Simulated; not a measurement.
Method: DFT PBE, scalar-relativistic, plane waves, PAW. Settings: cutoff 420 eV, Γ-centred meshes spaced at most about 0.3 Å⁻¹, and about 0.25 Å⁻¹ or finer for metals (2π included), Gaussian smearing. No spin polarisation.

Temperature and zero-point effects are left out.

Compare these two cells of Ta₂Si₃, each relaxed at this level.

A.

```xyz
5
Lattice="5.1538 0.0000 0.0000 -2.5769 4.4633 0.0000 0.0000 0.0000 4.3324" Properties=species:S:1:pos:R:3 pbc="T T T"
Ta    0.0000    2.9756    2.1662
Ta    2.5769    1.4878    2.1662
Si    2.5769    0.0000    0.0000
Si   -1.2885    2.2317    0.0000
Si    1.2885    2.2317    0.0000
```

B.

```xyz
5
Lattice="4.5492 -1.8097 0.0000 4.5492 1.8097 0.0000 -1.6396 0.0000 4.9026" Properties=species:S:1:pos:R:3 pbc="T T T"
Ta    3.1019    0.0000    1.0119
Ta    4.3569    0.0000    3.8907
Si    0.0000    0.0000    0.0000
Si    1.7433    0.0000    3.2546
Si    5.7155    0.0000    1.6479
```

Task: Which would you expect to be lower, and how large is the difference?

Result: B is lower, by 0.31 eV/atom. A has space group P6/mmm (No. 191), 19.9 Å³/atom and no gap on its mesh; B has space group C2/m (No. 12), 16.1 Å³/atom and no gap. Counting Si atoms around Ta (those within 1.25 times the shortest such distance or 1.15 times the sum of covalent radii), A has Ta 6 and B has Ta 7. B holds Si–Si chains (shortest 2.49 Å); in A the shortest Si–Si distance is 2.58 Å, near bonding range too. The denser one is the lower, and pressure would at first widen the difference. In A, around Ta lie 6 Si at 2.63 Å and 3 Ta at 2.98 Å; Si is surrounded by 4 Si at 2.58 Å and 4 Ta at 2.63 Å. In B, Ta has 7 Si at 2.53–2.73 Å; Si on a site of symmetry 2/m has 4 Ta at 2.53 Å and 4 Si at 2.71 Å; Si on a site of symmetry m has 2 Si at 2.49 Å, 5 Ta at 2.62–2.73 Å and 2 Si at 2.71 Å. Origin: A, invented; B, invented, then shaken at random and relaxed again.

Spin–orbit coupling, which can matter for Ta, is left out. Cells relaxed within their symmetry can be saddle points.
